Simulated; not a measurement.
All numbers below come from an electronic-structure code, DFT PBE, scalar-relativistic, plane waves, PAW. Settings: cutoff 420 eV, Γ-centred meshes spaced at most about 0.3 Å⁻¹, and about 0.25 Å⁻¹ or finer for metals (2π included), Gaussian smearing. No spin polarisation.

Temperature and zero-point effects are left out.

Compare these two cells of MgNi3Te4, each relaxed at this level.

A.

```cif
data_structure
_symmetry_space_group_name_H-M 'P-4m2'
_symmetry_Int_Tables_number 115
_cell_length_a 4.2122
_cell_length_b 4.2122
_cell_length_c 11.6527
_cell_angle_alpha 90.000
_cell_angle_beta 90.000
_cell_angle_gamma 90.000
_cell_volume 206.75
loop_
_atom_site_label
_atom_site_type_symbol
_atom_site_symmetry_multiplicity
_atom_site_Wyckoff_symbol
_atom_site_fract_x
_atom_site_fract_y
_atom_site_fract_z
_atom_site_occupancy
Mg1 Mg 1 c 0.50000 0.50000 0.50000 1
Ni1 Ni 2 e 0.00000 0.00000 0.77159 1
Ni2 Ni 1 b 0.50000 0.50000 0.00000 1
Te1 Te 2 g 0.50000 0.00000 0.88674 1
Te2 Te 2 g 0.50000 0.00000 0.34288 1
```

B.

```cif
data_structure
_symmetry_space_group_name_H-M 'P-43m'
_symmetry_Int_Tables_number 215
_cell_length_a 5.9125
_cell_length_b 5.9125
_cell_length_c 5.9125
_cell_angle_alpha 90.000
_cell_angle_beta 90.000
_cell_angle_gamma 90.000
_cell_volume 206.69
loop_
_atom_site_label
_atom_site_type_symbol
_atom_site_symmetry_multiplicity
_atom_site_Wyckoff_symbol
_atom_site_fract_x
_atom_site_fract_y
_atom_site_fract_z
_atom_site_occupancy
Mg1 Mg 1 a 0.00000 0.00000 0.00000 1
Ni1 Ni 3 c 0.00000 0.50000 0.50000 1
Te1 Te 4 e 0.27273 0.27273 0.72727 1
```

Problem. Which is lower in energy, and by how much?

Solution. A is lower, by 14 meV/atom. A has Mg and Ni ordered on zinc blende sites, space group P-4m2 (No. 115), 25.8 Å³/atom and no gap on its mesh; B has Mg and Ni ordered on zinc blende sites, space group P-43m (No. 215), 25.8 Å³/atom and no gap. Counting Te atoms around Mg and Ni (those within 1.25 times the shortest such distance or 1.15 times the sum of covalent radii), A and B both have Mg 4, Ni 4. Both come from invented guesses. The lowest form computed isn't among them: it has Mg and Ni ordered on nickel arsenide sites, space group P-3m1 (No. 164), 20.5 Å³/atom and lies 69 meV/atom below the best shown.

The k mesh leaves some 4 meV/atom of noise in the energy of each metallic cell. Spin–orbit coupling, which can matter for Te, is left out. Cells relaxed within their symmetry can be saddle points. Some types were kept out of the candidates beforehand, so the set may lack a known form.
